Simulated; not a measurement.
An input:

```yaml
crystal:
  lattice:
    - [0.0, 3.2915437429, 3.2915437429]
    - [3.2915437429, 0.0, 3.2915437429]
    - [3.2915437429, 3.2915437429, 0.0]
  atoms:
    - { symbol: K, position: [0.0, 0.0, 0.0] }
hamiltonian:
  xc: r2scan
  pseudopotentials:
    kind: paw
    paw:
      K: "pseudopotentials/K.paw"
basis:
  ecutwfc: 500
  fft_grid_basis: typed
kpoints:
  mp_grid: { grid: [8, 8, 8], shift: [0, 0, 0] }
magnetization:
  spin_polarized: false
scf:
  occupations: { method: fermi_dirac, width: 0.1 }
relax:
  max_steps: 60
  f_tol: 0.01
  cell: {}
```

Terminal output

```
Engine: dft, x86_64-unknown-linux-gnu
Pseudopotentials: kind: paw
Pseudopotential: K, paw, valence charge 9, recommended cutoff 500 eV (meta_gga) 
Functional definition: r2SCAN
  parameter k0 = 0.174
  parameter k1 = 0.065
  parameter a1 = 4.9479
  exchange = r2scan_x(k0 = k0, k1 = k1, a1 = a1)
  correlation = r2scan_c
Crystal: 1 atoms, lattice volume = 71.323 Å³
Basis set: ecut = 500 eV, 1837 PW (Γ), exchange–correlation on 144×144×144 points (64 copies of the dense FFT grid, shifted against one another)
Bands: 9, of which v1, the nominal top of the filled ones, is band 5 counted from 1 (4 counted from 0)
Symmetry: 48 space group operations
Space group: Fm-3m (ITA 225), of the structure as read, at distance tolerance 4.1e-5 Å
k-points: 29 of 512
Non-local potential: K, projectors of the file, l = 0: 3, l = 1: 2, l = 2: 2
PAW form: soft (Blöchl's): semilocal exchange-correlation on the pseudo side does not see the compensation charge
PAW frozen core: K, regenerated for the run's functional (the file was generated under x = pbe(κ = 0.804, μ = 0.2195149727645171), c = pbe(β = 0.06672455060314922))
PAW one-centre angular grid: K, 302 points (default); XC on 160 Gauss nodes
Initial density: superposition of atomic densities (neutral atoms: chi_scale 0, normalization atom), corrected by the library's trained network
Initial wavefunctions: pseudopotential atomic-orbital guess
Functional: x = r2scan, c = r2scan; τ floored in thin density (d = 2e-4 eV/Å³)
SCF iter   1: F=—  HF=-1542.483101 eV  |F-HF|=—  |Δ(HF+E_count)|=         —  Δρ=2.24e-3  dr2=1.26e-3  dr2_τ=1.38e-4  ethr=1.77e-3  ⟨swp⟩=5.0  Hψ=1902  notcnv=0
SCF iter   2: F=—  HF=-1542.483449 eV  |F-HF|=—  |Δ(HF+E_count)|=   3.48e-4  Δρ=1.14e-3  dr2=3.50e-4  dr2_τ=2.04e-5  ethr=1.40e-5  ⟨swp⟩=2.4  Hψ=705  notcnv=0
SCF iter   3: F=—  HF=-1542.483859 eV  |F-HF|=—  |Δ(HF+E_count)|=   4.10e-4  Δρ=1.91e-4  dr2=4.43e-5  dr2_τ=5.33e-6  ethr=3.89e-6  ⟨swp⟩=2.6  Hψ=394  notcnv=0
SCF iter   4: F=—  HF=-1542.483886 eV  |F-HF|=—  |Δ(HF+E_count)|=   2.77e-5  Δρ=7.14e-5  dr2=8.58e-6  dr2_τ=6.49e-8  ethr=4.92e-7  ⟨swp⟩=2.3  Hψ=346  notcnv=0
SCF iter   5: F=—  HF=-1542.483888 eV  |F-HF|=—  |Δ(HF+E_count)|=   1.63e-6  Δρ=1.64e-5  dr2=2.68e-7  dr2_τ=1.40e-8  ethr=9.54e-8  ⟨swp⟩=2.2  Hψ=342  notcnv=0
SCF iter   6: F=-1542.483888 eV  HF=-1542.483888 eV  |F-HF|=1.13e-9  |Δ(HF+E_count)|=   1.45e-7  Δρ=2.40e-6  dr2=5.06e-9  dr2_τ=4.25e-10  ethr=1.11e-9  ⟨swp⟩=4.2  Hψ=785  notcnv=0
SCF 1 converged in 6 iterations: F = -1542.483888 eV  dr2 = 5.06e-9
...
relax step   3: F+E_penalty+E_count = -1542.48884492 eV  Δ(F+E_penalty+E_count) = -3.805e-3 eV  max|allowed force component| = 0.000e0 eV/Å  Δτ_max = 0.0000 Å  P = +0.022 GPa  Ω = 76.569 Å³  energy of the carried Pulay correction = -1.355e-4 eV  (8 SCF iters, dr2 threshold 1.00e-7 eV, accepted)
Initial wavefunctions: pseudopotential atomic-orbital guess (no wavefunctions were taken with the density)
iter 1 solved again at ethr=6.62e-8 eV; its pass at ethr=3.10e-3 eV (dr2=5.96e-6 eV) is discarded
SCF iter   1: F=—  HF=-1542.489000 eV  |F-HF|=—  |Δ(HF+E_count)|=         —  Δρ=5.78e-5  dr2=2.83e-7  dr2_τ=1.17e-6  ethr=6.62e-8  ⟨swp⟩=3.0  Hψ=2740  notcnv=0
SCF iter   2: F=—  HF=-1542.489001 eV  |F-HF|=—  |Δ(HF+E_count)|=   1.10e-6  Δρ=3.05e-5  dr2=8.99e-8  dr2_τ=6.85e-8  ethr=3.14e-9  ⟨swp⟩=2.0  Hψ=374  notcnv=0
SCF iter   3: F=—  HF=-1542.489001 eV  |F-HF|=—  |Δ(HF+E_count)|=   1.57e-7  Δρ=1.57e-6  dr2=1.30e-9  dr2_τ=6.78e-10  ethr=9.99e-10  ⟨swp⟩=2.0  Hψ=402  notcnv=0
SCF iter   4: F=—  HF=-1542.489001 eV  |F-HF|=—  |Δ(HF+E_count)|=   6.37e-9  Δρ=5.90e-7  dr2=3.03e-10  dr2_τ=2.56e-11  ethr=1.45e-11  ⟨swp⟩=2.0  Hψ=404  notcnv=0
SCF iter   5: F=—  HF=-1542.489001 eV  |F-HF|=—  |Δ(HF+E_count)|=  2.12e-10  Δρ=1.11e-7  dr2=2.79e-11  dr2_τ=1.02e-12  ethr=3.37e-12  ⟨swp⟩=2.0  Hψ=374  notcnv=0
SCF iter   6: F=-1542.489001 eV  HF=-1542.489001 eV  |F-HF|=6.82e-13  |Δ(HF+E_count)|=  1.27e-11  Δρ=3.58e-8  dr2=1.49e-12  dr2_τ=7.91e-14  ethr=1.00e-12  ⟨swp⟩=4.6  Hψ=810  notcnv=0
SCF 4 converged in 6 iterations: F = -1542.489001 eV  dr2 = 1.49e-12
relax step   4: F+E_penalty+E_count = -1542.48900083 eV  Δ(F+E_penalty+E_count) = -1.559e-4 eV  max|allowed force component| = 0.000e0 eV/Å  Δτ_max = 0.0000 Å  P = +0.023 GPa  Ω = 76.569 Å³  stress off target by 2.29e-2 GPa  SCF on the basis re-selected at this cell (its energy is not comparable with the rows above)  (6 SCF iters)
basis re-selected at this cell: Δ(F+E_penalty+E_count) = -1.559e-4 eV, ΔP = +0.001 GPa vs the last step (what re-selecting the basis moved, of the pressure what is left beyond the Pulay correction that the steps carried, after the strain that the cell walked since its last selection, with what the two solves' SCF thresholds leave and, on support functions, any second-order correction that the steps lacked; it is no measure of the basis error at this ecutwfc). This SCF's stress stands 2.29e-2 GPa from its target on what of the cell is left free (relax.cell.stress_tol is 5.00e-2 GPa) and its largest allowed force component is 0.00e0 eV/Å (relax.f_tol is 1.00e-2 eV/Å): within both
SCF converged after 6 iterations
Free energy (F): -1542.489001 eV
Harris-Foulkes:  -1542.489001 eV  (|F-HF|=6.82e-13)
Internal energy: -1542.463167 eV  (E = F + TS)
E sigma→0 (E₀):  -1542.476084 eV
Entropy (-TS):   -0.025833 eV (-25.833 meV/atom)
Fermi energy:    1.624043 eV
--- Per-component energies (eV) ---
  E_band       = -150.998339
  E_kinetic    = 252.176679
  E_local      = -762.910601  (includes V_loc(G=0)·N_el)
  E_nonlocal   = 12.758688
  E_hartree    = 272.480944
  E_xc         = -132.210070
  E_vxc        = -184.004241  (∫ρ·V_xc dr)
  E_paw        = -787.893012  (= ΣΔE_a)
  E_vpaw       = -25.166657  (= ΣTr[D̂ρ^β])
  E_aug_tail   = -0.000002  (compensation charges beyond the density's cutoff)
  E_vtau       = 11.185935  (kinetic-family band-sum trace: ∫τ·v_τ [+ j·A + Jᵃ·Aᵃ] dr)
  E_ewald      = -396.669607
  E_core_change = -0.196185  (= ΣΔE_core)
  E_smearing   = -0.025833  (= −TS)
  E_closure    = 0.000000  (closes the sum)
  Σ components = -1542.489001   (vs F -1542.489001, Δ=0.00e0)
--- Forces (eV/Å), atoms counted from 1 ---
  atom   1  K      0.00000000     0.00000000     0.00000000
  max |Σ_I F_I| component: 5.34e-32 eV/Å
--- Stress (GPa, compression-positive) ---
        0.022936       0.000000       0.000000
        0.000000       0.022936       0.000000
        0.000000       0.000000       0.022936
  P = ⅓ Tr σ = 0.0229 GPa (0.229 kbar)
--- Relaxed structure (3 steps of the walk, 3 accepted, 1 SCFs on fresh bases) ---
  F+E_penalty+E_count = -1542.48900083 eV   max|allowed force component| = 0.000e0 eV/Å   (the final SCF, on the basis selected at the relaxed cell)
  cell:  # Å, volume = 76.5689 Å³
    - [-9.553822561679226e-36, 3.3703435830705235, 3.3703435830705235]
    - [3.3703435830705235, -2.746723986482779e-34, 3.3703435830705235]
    - [3.3703435830705235, 3.3703435830705235, -1.886879955931648e-34]
  atoms:
    - { symbol: K, position: [0.0, 0.0, 0.0] }
```

Command:

```sh
dft run input.yaml --threads 1 --pin off --max-ram 3584MiB --backend cpu --events-out ev --progress --plain --runs-dir out
```

On 1 thread of Intel(R) Xeon(R) Platinum 8259CL CPU @ 2.50GHz (Skylake/Cascade Lake) (shared host) this took about 16 s of wall time and 16 s of CPU time.
